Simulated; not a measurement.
Cu Kα1 powder pattern (kinematic, no thermal factors).
2θ (°) (relative intensity): 17.38 (5), 17.95 (8), 25.09 (100), 25.48 (56), 28.55 (2), 31.02 (1), 33.62 (2), 35.18 (25), 36.35 (40), 39.77 (2), 40.56 (1), 40.82 (4), 43.94 (27), 44.68 (53), 51.48 (29), 52.35 (12), 54.97 (3), 57.29 (11), 58.90 (8), 59.10 (14), 64.65 (13), 69.77 (14), 70.68 (17), 71.22 (11), 74.38 (3), 77.20 (4), 80.09 (5), 81.31 (3), 82.69 (11), 82.86 (3), 85.72 (7), 87.77 (6), 88.45 (5)

The pattern is computed from a structure relaxed with DFT PBE, scalar-relativistic, plane waves, PAW. No spin polarisation. Its elements are Ba, Hf, S.

**Question.** Give the structure.

**Answer.** BaHfS3.
Space group P4/mbm (No. 127). a = 6.985 Å, b = 6.985 Å, c = 5.098 Å, α = 90.00°, β = 90.00°, γ = 90.00°
```json
{"atom": "Ba", "site": "2c", "symmetry": "m.mm", "x": "0.0000", "y": "0.5000", "z": "0.5000"}
{"atom": "Hf", "site": "2a", "symmetry": "4/m..", "x": "0.5000", "y": "0.5000", "z": "0.0000"}
{"atom": "S", "site": "4g", "symmetry": "m.2m", "x": "0.8008", "y": "0.3008", "z": "0.0000"}
{"atom": "S", "site": "2b", "symmetry": "4/m..", "x": "0.5000", "y": "0.5000", "z": "0.5000"}
```

A pattern alone doesn't exclude other cells with like lines; this is the one computed.

It was reached by relaxing an invented guess, and it needn't be the stable form of this composition.

Wall-clock times with 10 atoms in the input, where recorded: PBE cell relaxation, 6.1 s; PBE single point, 30 s. They ran on 4 threads of AMD EPYC 9R45 (Zen 5). Launch command: `dft run input.yaml --threads 4 --pin off --max-ram 8192MiB --backend cpu --events-out ev --progress --plain --runs-dir out`. Each time covers all that its run computed. The hosts were shared, and the program was a development build.
